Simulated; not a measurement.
input.yaml

```yaml
crystal:
  lattice:
    - [3.7997857803, 0.0, 0.0]
    - [-1.8998928902, 3.2907110147, 0.0]
    - [0.0, 0.0, 2.334820623]
  atoms:
    - { symbol: Co, position: [0.0, 0.0, 0.0] }
    - { symbol: Co, position: [0.3333333333, 0.6666666667, 0.5] }
    - { symbol: Co, position: [0.6666666667, 0.3333333333, 0.5] }
hamiltonian:
  xc: blyp
  pseudopotentials:
    kind: paw
    paw:
      Co: "pseudopotentials/Co.paw"
basis:
  ecutwfc: 420
  fft_grid_basis: typed
kpoints:
  mp_grid: { grid: [10, 10, 14], shift: [0, 0, 0] }
magnetization:
  spin_polarized: false
scf:
  occupations: { method: fermi_dirac, width: 0.1 }
  lower_state_search: "off"
output:
  stress: true
  write_density: true
  write_potential: true
  elf: true
  volumetric_format: npy
```

Terminal output

```
Engine: dft, aarch64-unknown-linux-gnu
Pseudopotentials: kind: paw
Pseudopotential: Co, paw, valence charge 17, recommended cutoff 420 eV (normal) 
Functional definition: BLYP
  parameter beta = 0.0042
  parameter a = 0.04918
  parameter b = 0.132
  parameter c = 0.2533
  parameter d = 0.349
  exchange = b88_x(beta = beta)
  correlation = lyp_c(a = a, b = b, c = c, d = d)
Crystal: 3 atoms, lattice volume = 29.195 Å³
Basis set: ecut = 420 eV, 583 PW (Γ), exchange–correlation on 54×54×32 points (8 copies of the dense FFT grid, shifted against one another)
Bands: 31, of which v1, the nominal top of the filled ones, is band 26 counted from 1 (25 counted from 0)
Symmetry: 24 space group operations
Space group: P6/mmm (ITA 191), of the structure as read, at distance tolerance 3.1e-5 Å
k-points: 112 of 1400
Non-local potential: Co, projectors of the file, l = 0: 3, l = 1: 2, l = 2: 3, l = 3: 1
PAW form: soft (Blöchl's): semilocal exchange-correlation on the pseudo side does not see the compensation charge
PAW frozen core: Co, regenerated for the run's functional, and the local potential with it (the file was generated under x = pbe(κ = 0.804, μ = 0.2195149727645171), c = pbe(β = 0.06672455060314922))
PAW one-centre angular grid: Co, 590 points (default); XC on 64 Gauss nodes
Initial density: superposition of atomic densities (neutral atoms: chi_scale 0, normalization atom), corrected by the library's trained network
Initial wavefunctions: pseudopotential atomic-orbital guess
Functional: x = b88, c = lyp
SCF iter   1: F=—  HF=-15401.508982 eV  |F-HF|=—  |Δ(HF+E_count)|=         —  Δρ=4.90e-2  dr2=5.23e-1  ethr=1.77e-3  ⟨swp⟩=4.5  Hψ=11044  notcnv=0
SCF iter   2: F=—  HF=-15401.477641 eV  |F-HF|=—  |Δ(HF+E_count)|=   3.13e-2  Δρ=3.39e-2  dr2=2.99e-1  ethr=1.03e-3  ⟨swp⟩=2.0  Hψ=4714  notcnv=0
SCF iter   3: F=—  HF=-15401.461609 eV  |F-HF|=—  |Δ(HF+E_count)|=   1.60e-2  Δρ=7.57e-3  dr2=1.43e-2  ethr=5.86e-4  ⟨swp⟩=1.0  Hψ=3472  notcnv=0
SCF iter   4: F=—  HF=-15401.461703 eV  |F-HF|=—  |Δ(HF+E_count)|=   9.38e-5  Δρ=3.10e-3  dr2=1.02e-3  ethr=2.80e-5  ⟨swp⟩=2.1  Hψ=4466  notcnv=0
SCF iter   5: F=—  HF=-15401.461673 eV  |F-HF|=—  |Δ(HF+E_count)|=   3.01e-5  Δρ=8.38e-4  dr2=7.52e-5  ethr=1.99e-6  ⟨swp⟩=1.2  Hψ=3566  notcnv=0
SCF iter   6: F=—  HF=-15401.461725 eV  |F-HF|=—  |Δ(HF+E_count)|=   5.29e-5  Δρ=9.17e-5  dr2=1.41e-6  ethr=1.47e-7  ⟨swp⟩=2.3  Hψ=5286  notcnv=0
SCF iter   7: F=-15401.461726 eV  HF=-15401.461726 eV  |F-HF|=2.09e-9  |Δ(HF+E_count)|=   3.85e-7  Δρ=2.39e-5  dr2=6.11e-8  ethr=1.96e-10  ⟨swp⟩=6.9  Hψ=25772  notcnv=0
SCF 1 converged in 7 iterations: F = -15401.461726 eV  dr2 = 6.11e-8
SCF converged after 7 iterations
Free energy (F): -15401.461726 eV
Harris-Foulkes:  -15401.461726 eV  (|F-HF|=2.09e-9)
Internal energy: -15401.193149 eV  (E = F + TS)
E sigma→0 (E₀):  -15401.327438 eV
Entropy (-TS):   -0.268577 eV (-89.526 meV/atom)
Fermi energy:    21.722548 eV
--- Per-component energies (eV) ---
  E_band       = -582.562604
  E_kinetic    = 1376.123885
  E_local      = -8070.043574  (includes V_loc(G=0)·N_el)
  E_nonlocal   = 1362.737914
  E_hartree    = 3417.906328
  E_xc         = -476.050998
  E_vxc        = -612.618430  (∫ρ·V_xc dr)
  E_paw        = -4581.677849  (= ΣΔE_a)
  E_vpaw       = -1474.560163  (= ΣTr[D̂ρ^β])
  E_aug_tail   = 0.000171  (compensation charges beyond the density's cutoff)
  E_ewald      = -8430.210296
  E_core_change = 0.021271  (= ΣΔE_core)
  E_smearing   = -0.268577  (= −TS)
  E_closure    = -0.000000  (closes the sum)
  Σ components = -15401.461726   (vs F -15401.461726, Δ=0.00e0)
--- Stress (GPa, compression-positive) ---
       36.842812       0.000000      -0.000000
        0.000000      36.842812      -0.000000
       -0.000000      -0.000000      34.524790
  P = ⅓ Tr σ = 36.0701 GPa (360.701 kbar)
--- Band table (eV; the first three rows and the last of 112) ---
  k-point 0: bands = ["-73.3476", "-73.2025", "-73.1676", "-36.9470", "-36.9470", "-36.6583", "-36.6583", "-36.4971", "-36.4059", "-36.4059", "-36.3579", "-36.2995", "12.2636", "17.0494", "18.5406", "18.5406", "18.5424", "18.5424", "18.9514", "19.4079", "19.9759", "19.9759", "20.5945", "20.5945", "20.6418", "20.6418", "22.2251", "22.2251", "29.3385", "29.3385", "29.3940"]
  k-point 1: bands = ["-73.3450", "-73.2005", "-73.1660", "-36.9450", "-36.9450", "-36.6535", "-36.6535", "-36.5128", "-36.4074", "-36.4074", "-36.3763", "-36.3154", "12.4191", "17.1491", "18.4623", "18.4623", "18.4773", "18.4773", "19.1079", "19.5111", "19.8895", "19.8895", "20.6329", "20.6329", "20.7228", "20.7228", "22.1811", "22.1811", "29.5063", "29.5063", "29.5326"]
  k-point 2: bands = ["-73.3377", "-73.1950", "-73.1615", "-36.9395", "-36.9395", "-36.6399", "-36.6399", "-36.5565", "-36.4278", "-36.4122", "-36.4122", "-36.3598", "12.8750", "17.4226", "18.2370", "18.2370", "18.3015", "18.3015", "19.5597", "19.7755", "19.7755", "19.8175", "20.5922", "20.5922", "20.9651", "20.9651", "22.0789", "22.0789", "29.9327", "29.9327", "29.9879"]
  k-point 111: bands = ["-73.2368", "-73.2200", "-73.1353", "-37.0199", "-36.7458", "-36.7416", "-36.7200", "-36.6943", "-36.6736", "-36.4652", "-36.4602", "-36.4490", "16.5209", "17.4983", "17.9778", "18.0023", "18.0670", "18.2987", "19.2018", "19.6987", "19.9662", "20.1174", "20.8571", "22.0131", "22.1379", "22.2457", "22.5404", "23.9102", "25.7289", "27.0732", "29.3706"]
```

Run time: the BLYP equation of state behind this (3 atoms in its input) took 2.9 s on 2 threads (processor not recorded). The program was a development build.
